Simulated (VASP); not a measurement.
# Se: kinetic-energy density

Se, P3_121 (no. 152), 3 atoms in the cell. PBE; PAW potentials Se (PBE set).

## Input

INCAR:
```
PREC     = Accurate       # precision mode
ENCUT    = 520            # plane-wave cutoff, eV
EDIFF    = 1E-7           # SCF threshold, eV
ISMEAR   = 0              # smearing method
SIGMA    = 0.02           # smearing width, eV
LREAL    = False          # projectors in reciprocal space
LASPH    = True           # aspherical terms in the spheres
ALGO     = Normal         # electronic algorithm
NELM     = 100            # most SCF steps
ISIF     = 2              # what is computed and relaxed
LWAVE    = False          # write WAVECAR
LCHARG   = True           # write CHGCAR
LTAU     = True          
```

KPOINTS:
```
k-points
0
Gamma
  6 6 5
```

POSCAR:
```
Se
1.0
    4.3662000000      0.0000000000      0.0000000000
   -2.1831000000      3.7812401180      0.0000000000
    0.0000000000      0.0000000000      4.9536000000
Se
3
Direct
    0.7746000000      0.7746000000      0.0000000000
    0.0000000000      0.2254000000      0.6666666667
    0.2254000000      0.0000000000      0.3333333333
```

Commands:
```
cat potpaw_PBE.64/Se/POTCAR > POTCAR
mpirun -np 1 vasp_std > vasp.out
```

## Result

- Kinetic energy of the pseudo orbitals (eV): 314.71

VASP 6.6.1 took 13 s on 1 core (AMD EPYC 9R45 (Zen 5)), a shared host.
